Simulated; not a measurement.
## Strain and the gap of CaTiO₃ (cubic perovskite)

CaTiO₃ built on the cubic perovskite prototype, relaxed with r2SCAN. It is cubic, Pm-3m (No. 221); conventional cell a = 3.852 Å, 11.43 Å³ an atom. Ca has 12 O at 2.72 Å; Ti has 6 O at 1.93 Å; O has 2 Ti at 1.93 Å and 4 Ca at 2.72 Å.

The axes x, y and z are those of this cell:
```
Ca Ti O
1.0
     3.85202    0.00000    0.00000
     0.00000    3.85202    0.00000
     0.00000    0.00000    3.85202
Ca Ti O
1 1 3
Direct
  0.00000 0.00000 0.00000
  0.50000 0.50000 0.50000
  0.50000 0.50000 0.00000
  0.50000 0.00000 0.50000
  0.00000 0.50000 0.50000
```

Unstrained: With PBE the valence top lies at R and the conduction bottom at Γ, 1.933 eV higher; the smallest vertical gap, at Γ, is 2.376 eV. The r2SCAN gap is indirect, 2.324 eV (R to Γ), below the direct gap of 2.795 eV at Γ. With HSE06 the valence top lies at R and the conduction bottom at Γ, 3.395 eV higher; the smallest vertical gap, at Γ, is 3.904 eV. Meshes: PBE 6×6×6, r2SCAN 6×6×6, HSE06 4×4×4. Strains are changes of length per length. After each strain the atoms were relaxed again with r2SCAN in this cell and within any symmetry left, so distortions that break it or need a larger cell weren't tested; points keep the names that they have in the unstrained zone. (Calculated; spin-unpolarised; the phase may be known or hypothetical.)

Changes of the least gap in eV (an overlap counts as a negative gap):
```
                                                      strain  volume change (%)  space group     PBE  r2SCAN   HSE06  energy rise, r2SCAN (meV/atom)
epitaxial -4.0 % in the xy plane, free normal strain +2.59 %               -5.5       P4/mmm  -0.061  -0.041  -0.007                            54.8
epitaxial -3.0 % in the xy plane, free normal strain +1.89 %               -4.1       P4/mmm  -0.042  -0.027  -0.001                            29.8
epitaxial -2.0 % in the xy plane, free normal strain +1.22 %               -2.8       P4/mmm  -0.026  -0.015  +0.002                            12.8
epitaxial -1.0 % in the xy plane, free normal strain +0.60 %               -1.4       P4/mmm  -0.012  -0.007  +0.002                             3.1
epitaxial +1.0 % in the xy plane, free normal strain -0.54 %               +1.5       P4/mmm  -0.053  -0.057  -0.054                             2.9
epitaxial +2.0 % in the xy plane, free normal strain -1.05 %               +2.9       P4/mmm  -0.097  -0.106  -0.099                            11.1
epitaxial +3.0 % in the xy plane, free normal strain -1.53 %               +4.5       P4/mmm  -0.133  -0.147  -0.137                            24.4
epitaxial +4.0 % in the xy plane, free normal strain -1.96 %               +6.0       P4/mmm  -0.164  -0.182  -0.168                            42.1
```

Epitaxial -4.0 % in the xy plane, free normal strain +2.59 %. HSE06: the gap goes from 3.395 to 3.388 eV (-0.007 eV). Stress change with r2SCAN, compression positive: xx +20.81, yy +20.81, zz -0.07 GPa.

Epitaxial -3.0 % in the xy plane, free normal strain +1.89 %. HSE06: the gap goes from 3.395 to 3.394 eV (-0.001 eV). Stress change with r2SCAN, compression positive: xx +14.75, yy +14.75, zz -0.05 GPa.

Epitaxial -2.0 % in the xy plane, free normal strain +1.22 %. HSE06: the gap goes from 3.395 to 3.397 eV (+0.002 eV). Stress change with r2SCAN, compression positive: xx +9.30, yy +9.30, zz -0.04 GPa.

Epitaxial -1.0 % in the xy plane, free normal strain +0.60 %. HSE06: the gap goes from 3.395 to 3.397 eV (+0.002 eV). Stress change with r2SCAN, compression positive: xx +4.40, yy +4.40, zz -0.03 GPa.

Epitaxial +1.0 % in the xy plane, free normal strain -0.54 %. HSE06: the gap goes from 3.395 to 3.340 eV (-0.054 eV). Stress change with r2SCAN, compression positive: xx -3.98, yy -3.98, zz -0.03 GPa.

Epitaxial +2.0 % in the xy plane, free normal strain -1.05 %. HSE06: the gap goes from 3.395 to 3.295 eV (-0.099 eV). Stress change with r2SCAN, compression positive: xx -7.56, yy -7.56, zz -0.03 GPa.

Epitaxial +3.0 % in the xy plane, free normal strain -1.53 %. HSE06: the gap goes from 3.395 to 3.258 eV (-0.137 eV). Stress change with r2SCAN, compression positive: xx -10.78, yy -10.78, zz -0.03 GPa.

Epitaxial +4.0 % in the xy plane, free normal strain -1.96 %. HSE06: the gap goes from 3.395 to 3.227 eV (-0.168 eV). Stress change with r2SCAN, compression positive: xx -13.68, yy -13.68, zz -0.03 GPa.

The meshes of the hybrids are coarse, so their gaps aren't converged to the digits shown.

Wall-clock times with 5 atoms in the input: PBE single point (9 runs), 1.1 to 1.8 s each on 2 threads; r2SCAN single point (9 runs), 2.3 to 4.3 s each on 2 threads; HSE06 single point (9 runs), 16 to 30 s each on one NVIDIA H100 GPU, with 2 threads. They ran on 2 threads of AMD EPYC 7R13 (Zen 3), plus one NVIDIA H100 GPU for 9 of the runs. Each time covers all that its run computed. The hosts were shared, and the program was a development build.
